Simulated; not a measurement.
## Relaxing CaS in the zincblende type

First guess:

```
CELL_PARAMETERS angstrom
0.00000 3.09215 3.09215
3.09215 0.00000 3.09215
3.09215 3.09215 0.00000
ATOMIC_POSITIONS crystal
Ca 0.00000 0.00000 0.00000
S 0.25000 0.25000 0.25000
```

Computed with DFT, PBE, PAW with the program's default frozen-core files, scalar-relativistic.

Cell and atoms relax within the symmetry of the start on a 9×9×9 k mesh with 0.05 eV Fermi–Dirac smearing.

The start is built from a prototype, known or not as a phase of this compound; the cutoff is 420 eV.

What is the pressure of the first guess?

2.50 GPa.

What does it relax to?

a = 6.305 Å, b = 6.305 Å, c = 6.305 Å, α = 90.00°, β = 90.00°, γ = 90.00° (conventional cell), 31.34 Å³ per atom:
```xyz
2
Lattice="0.0000 3.1527 3.1527 3.1527 0.0000 3.1527 3.1527 3.1527 0.0000" Properties=species:S:1:pos:R:3 pbc="T T T"
Ca    0.0000    0.0000    0.0000
S     1.5764    1.5764    1.5764
```

How much energy does the relaxation release?

13 meV/atom.

The run behind this (2 atoms in its input) took 9.7 s of wall time on one thread (processor not recorded). The program was a development build.
